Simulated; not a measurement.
The calculation used DFT PBE, scalar-relativistic, plane waves, PAW. Settings: cutoff 420 eV, Γ-centred meshes spaced at most about 0.3 Å⁻¹, and about 0.25 Å⁻¹ or finer for metals (2π included), Gaussian smearing. Spin is collinear in cells that carry moments; the others ran without spin or lost their moments.

Temperature and zero-point effects are left out.

Two forms of Sr3NbO2 were relaxed alike.

A. (no moments) Space group P4/mmm (No. 123), tetragonal, a = 3.129 Å, c = 11.929 Å. Sr on a site of symmetry 4mm is surrounded by 4 O at 2.70 Å, 5 Sr at 3.11–3.13 Å and 4 Nb at 3.62 Å; around Sr on a site of symmetry 4/mmm lie 8 O at 2.71 Å and 6 Sr at 3.11–3.13 Å; around Nb lie 4 Nb at 3.13 Å and 8 Sr at 3.62 Å; O is surrounded by 8 Sr at 2.70–2.71 Å and 5 O at 3.13 Å.

B. (parallel moments up to 2.7 μB) Space group Cmmm (No. 65), orthorhombic, a = 6.568 Å, b = 15.885 Å, c = 3.458 Å. Sr on a site of symmetry m2m has 4 O at 2.44 Å, 4 Sr at 3.44–3.46 Å and 1 Nb at 3.46 Å; Sr on a site of symmetry mmm has 2 Sr at 3.46 Å and 4 Nb at 3.71 Å; around Nb lie 2 Nb at 3.46 Å, 2 Sr at 3.46 Å and 4 Sr at 3.71 Å; around O lie 4 Sr at 2.44 Å.

Task: Which is lower in energy, and by how much?

Result: A is lower, by 0.34 eV/atom. A has space group P4/mmm (No. 123), 19.5 Å³/atom and no gap on its mesh; B has space group Cmmm (No. 65), 30.1 Å³/atom and no gap. Counting O atoms around Nb and Sr (those within 1.25 times the shortest such distance or 1.15 times the sum of covalent radii, 1.27 where that leaves under three; a plus sign parts nearer from farther groups; the shortest distance is added where it exceeds 1.18 times the sum of covalent radii; a slash parts the counts of unlike sites), A has Sr 4/8, Nb 2+8 from 4.4 Å and B has Sr 4/4 from 4.3 Å, Nb 8 from 4.6 Å. Their magnetic states differ too. The denser one is the lower, and pressure would at first widen the difference. Both come from invented guesses. The lowest form computed isn't among them: it has space group P6/mmm (No. 191), 22.6 Å³/atom and lies 5 meV/atom below the best shown.

In P4/mmm an odd number of electrons in the primitive cell allows no gap without spin; a larger cell or a magnetic state could open one. A magnetic state wasn't ruled out in cells without spin, among them P4/mmm. The magnetic state reached may not be the lowest. Cells relaxed within their symmetry can be saddle points. Some types were kept out of the candidates beforehand, so the set may lack a known form.
